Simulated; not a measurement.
This guess for SiO2 is about to be relaxed.

```yaml
crystal:
  lattice:
    - [1.25238, 0.72306, 4.47734]
    - [-1.25238, 0.72306, 4.47734]
    - [0.00000, -1.44613, 4.47734]
  atoms:
    - { symbol: Si, position: [0.50000, 0.50000, 0.50000] }
    - { symbol: O, position: [0.90284, 0.90284, 0.90284] }
    - { symbol: O, position: [0.09716, 0.09716, 0.09716] }
```

Computed with DFT PBE+D3(BJ), scalar-relativistic, plane waves, PAW. Cutoff 420 eV, Gaussian smearing, Γ-centred meshes. Cell and atoms relax first on a coarse mesh and then on a converged one. In between, the cell is made exact in the group found at 0.06 Å. The steps can't lower the symmetry of their start. No spin polarisation.

A guess keeps its type if space group and coordination stay and the shape of the cell changes little (axis ratios within about 15 %, angles within 6°); the volume may change.

Question: Will the relaxed cell still be of the starting type?

Answer: It keeps its type. The symmetry stays R-3m (No. 166). The volume per atom grows by 25.8 %, from 8.1 to 10.2 Å³. The shortest distance goes from 1.72 Å (Si–O) to 1.80 Å (Si–O). The ratio c/a of the conventional cell changes by a factor of 1.02. Counting neighbours within 15 % of an atom's shortest distance, the start has O 3, Si 6 and the end O 3, Si 6.

The zero of energy is the elements' standard structures at the same level (O₂ as a molecule); no fitted shifts are applied.

Question: At what energy does it end?

Answer: −2.527 eV/atom. A negative formation energy is needed for stability but isn't enough: competing phases decide.

The last run used a 12×12×12 mesh for its 3-atom cell and Gaussian smearing of 0.02 eV. A later test with randomly moved atoms led to a structure 10 meV/atom lower, so this end is a saddle point or a shallow minimum.

Wall time of the runs with 3 atoms in the input, where recorded: PBE+D3(BJ) single point, 0.5 s; PBE+D3(BJ) cell relaxation (2 runs), 5.7 to 14 s each. They ran on one thread of AMD EPYC 9R45 (Zen 5). Launch command: `dft run input.yaml --threads 1 --pin off --max-ram 2560MiB --backend cpu --events-out ev --progress --plain --runs-dir out`. This isn't a like-for-like benchmark. The hosts were shared, and the program was a development build.
